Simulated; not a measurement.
These are results of an electronic-structure code, DFT PBE, scalar-relativistic, plane waves, PAW, not measurements. Settings: cutoff 420 eV, Γ-centred meshes spaced at most about 0.3 Å⁻¹, and about 0.25 Å⁻¹ or finer for metals (2π included), Gaussian smearing. Collinear spin in cells that started with moments and kept them past the coarse steps, no spin elsewhere.

All energies are static (0 K, no zero-point motion).

Two forms of Be₃V were relaxed alike.

A. (site moments V 0.7 μB)

```
Be V
1.0
     0.00000    2.66773    2.66773
     2.66773    0.00000    2.66773
     2.66773    2.66773    0.00000
Be V
3 1
Cartesian
  2.6677 2.6677 2.6677
  1.3339 1.3339 1.3339
  4.0016 4.0016 4.0016
  0.0000 0.0000 0.0000
```

B. (no spin)

```
Be V
1.0
     3.36253    0.00000    0.00000
     0.00000    3.36253    0.00000
     0.00000    0.00000    3.36253
Be V
3 1
Direct
  0.00000 0.50000 0.50000
  0.50000 0.00000 0.50000
  0.50000 0.50000 0.00000
  0.00000 0.00000 0.00000
```

Question: Which form is favoured at zero pressure, and by what margin per atom?

Answer: B is lower, by 212 meV/atom. A has the BiF3 (D0_3) type, space group Fm-3m (No. 225), 9.5 Å³/atom and no gap on its mesh; B has the Cu3Au (L1_2) type, space group Pm-3m (No. 221), 9.5 Å³/atom and no gap. Counting all near atoms (those within 1.25 times the shortest distance at each site; a plus sign parts nearer from farther groups), A has Be 8+6, V 8+6 and B has Be 12, V 12. Their magnetic states differ too. In A, around Be on a site of symmetry m-3m lie 8 Be at 2.31 Å and 6 V at 2.67 Å; Be on a site of symmetry -43m has 4 Be at 2.31 Å, 4 V at 2.31 Å and 6 Be at 2.67 Å; around V lie 8 Be at 2.31 Å and 6 Be at 2.67 Å. In B, Be has 4 V at 2.38 Å and 8 Be at 2.38 Å; V has 12 Be at 2.38 Å and 6 V at 3.36 Å. Both come from invented guesses.

The magnetic state reached may not be the lowest. Trial moments died out on the coarse mesh in Pm-3m; another magnetic start might hold. With atoms moved at random, Pm-3m came back. Other cells relaxed within their symmetry can be saddle points. Some structure types and database cells were kept out of the candidates from the start, so a known form may be missing.

Wall-clock times with 4 atoms in the input, where recorded: PBE single point, 2.6 s; PBE cell relaxation (2 runs), 6.2 to 40 s each. They ran on one thread of AMD EPYC 7B13 (Zen 3). Launch command: `dft run input.yaml --threads 1 --pin off --max-ram 2560MiB --backend cpu --events-out ev --progress --plain --runs-dir out`. This isn't a like-for-like benchmark. The hosts were shared with other jobs. The program was a development build.
